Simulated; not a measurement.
This run works on a proposed trial structure, not on a known crystal.

Input and command of a plane-wave DFT calculation:

```yaml
crystal:
  lattice:
    - [5.6952442239, 0.0, 0.0]
    - [0.0, 5.6952442239, 0.0]
    - [0.0, 0.0, 4.0806540136]
  atoms:
    - { symbol: K, position: [0.0, 0.5, 0.5] }
    - { symbol: K, position: [0.5, 0.0, 0.5] }
    - { symbol: V, position: [0.5, 0.5, 0.0], spin: 2.43 }
    - { symbol: V, position: [0.0, 0.0, 0.0], spin: -2.43 }
    - { symbol: F, position: [0.2222490789, 0.7222487025, 0.0] }
    - { symbol: F, position: [0.7777509211, 0.2777512975, 0.0] }
    - { symbol: F, position: [0.2777512975, 0.2222490789, 0.0] }
    - { symbol: F, position: [0.7222487025, 0.7777509211, 0.0] }
    - { symbol: F, position: [0.5, 0.5, 0.5] }
    - { symbol: F, position: [0.0, 0.0, 0.5] }
basis:
  ecutwfc: 420
kpoints:
  mp_grid: { grid: [6, 6, 6] }
hamiltonian:
  xc: pbe
scf:
  occupations: { method: gaussian, width: 0.02 }
output:
  forces: true
  stress: true
  eigenvalues: true
  populations: true
magnetization:
  spin_polarized: true
relax:
  adjacent_minimum: "off"
  f_tol: 0.01
  max_steps: 30
  cell: { stress_tol: 0.1, fix: [volume] }
```

```bash
dft run input.yaml --threads 1 --pin off --max-ram 2560MiB --backend cpu --events-out ev --progress --plain --runs-dir out
```

Processor: Intel(R) Xeon(R) 6975P-C (Granite Rapids), 1 thread, on a host shared with other jobs.

Problem. How long does it run, and how much memory does it take?

Solution. About 2.4 min, peak memory 0.82 GiB. It solves 56 bands at 44 k points (after reduction by symmetry) with about 2601 plane waves, in 45 SCF iterations over 6 ionic steps.
